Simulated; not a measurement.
**Structures of HgP₃: which is lowest?**

Plane-wave DFT with scalar-relativistic PAW potentials, cutoff 420 eV, Γ-centred meshes chosen by cell and gap, Gaussian smearing with energies taken to zero width. Every cell was relaxed (cell and atoms) in a run of its own, within the symmetry of its start. Functional: PBE.

Relaxed structures (starts from databases or built by putting these elements on another compound's sites):
A. P6/mmm, 4 atoms in the computed cell, a = 4.805 Å, c = 5.003 Å; sites (symmetry × multiplicity) Hg 6/mmm × 1, P -6m2 × 2 + 6/mmm × 1; start: built
B. P6_3/mmc, 8 atoms in the computed cell, a = 4.772 Å, c = 10.933 Å; sites (symmetry × multiplicity) Hg -6m2 × 2, P -6m2 × 2 + 3m. × 4; start: built
C. Pm-3n, 8 atoms in the computed cell, a = 5.234 Å; sites (symmetry × multiplicity) Hg m-3. × 2, P -4m.2 × 6; start: built

Problem. Rank them by energy. Could pressure change the order?

Solution.
```tsv
structure	group	E − E(lowest) (meV/atom)	V (Å³/atom)	gap on mesh (eV)
B	P6_3/mmc	0.0	26.95	0.00
C	Pm-3n	139	17.93	0.00
A	P6/mmm	578	25.01	0.00
```

B is lowest, 139 meV/atom under C. C is denser by 9.02 Å³/atom, so pressure favours it: ΔE/ΔV, with ΔE in eV and 1 eV/Å³ = 160.2 GPa, gives about 2.5 GPa for equal enthalpy if both cells were rigid, a rough figure since the two compress differently. Without a dispersion term the weakly bound lowest cell is too large, so ΔV and this pressure are artefacts in part: a slight pressure closes the gap between layers first. Other structures may lie lower than all of these, and vibrations aren't counted.

Spin-orbit coupling is left out, which matters for the bands of heavy elements.

Run times: 3 timed runs behind this (PBE cell relaxation; inputs of 4 to 8 atoms) needed 44 s to 1.7 min of wall time each, on one thread of Arm Neoverse V2. Launch command: `dft run input.yaml --threads 1 --pin off --max-ram 2560MiB --backend cpu --events-out ev --progress --plain --runs-dir out`. The hosts were shared, so the times are rough. The program was a development build.
